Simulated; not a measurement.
The calculation used DFT PBE, scalar-relativistic, plane waves, PAW. All cells share a 420 eV cutoff and Γ-centred k meshes spaced at most about 0.3 Å⁻¹ (about 0.25 or finer for metals, 2π included). No spin polarisation.

Temperature and zero-point effects are left out.

Compare these two cells of Ca3Y2, each relaxed at this level.

A.

Space group R-3m:H (No. 166). a = 5.947 Å, b = 5.947 Å, c = 17.910 Å, α = 90.00°, β = 90.00°, γ = 120.00°
```
atom  site  symmetry       x       y       z
  Ca    6c        3m  0.6667  0.3333  0.0339
  Ca    3b       -3m  0.3333  0.6667  0.1667
   Y    6c        3m  0.6667  0.3333  0.2328
```

B.

Space group P4/nmm:1 (No. 129). a = 3.741 Å, b = 3.741 Å, c = 26.962 Å, α = 90.00°, β = 90.00°, γ = 90.00°
| atom | site | symmetry | x | y | z |
| --- | --- | --- | --- | --- | --- |
| Ca | 2c | 4mm | 0.5000 | 0.0000 | 0.0549 |
| Ca | 2c | 4mm | 0.5000 | 0.0000 | 0.2503 |
| Ca | 2c | 4mm | 0.5000 | 0.0000 | 0.6406 |
| Y | 2c | 4mm | 0.5000 | 0.0000 | 0.4581 |
| Y | 2c | 4mm | 0.5000 | 0.0000 | 0.8475 |

Question: Which is lower in energy, and by how much?

Answer: B is lower, by 56 meV/atom. A has Ca and Y ordered on bcc sites, space group R-3m (No. 166), 36.6 Å³/atom and no gap on its mesh; B has Ca and Y ordered on fcc sites, space group P4/nmm (No. 129), 37.7 Å³/atom and no gap. Counting all near atoms (those within 1.25 times the shortest distance at each site; a plus sign parts nearer from farther groups), A has Ca 8+6, Y 8+6 and B has Ca 12, Y 12. The lower one is the more open, so pressure narrows the difference. Even the lower one lies +0.09 eV/atom against the reference forms of the elements (uncorrected), so neither is stable at this level. Both come from invented guesses.

Cells relaxed within their symmetry can be saddle points.
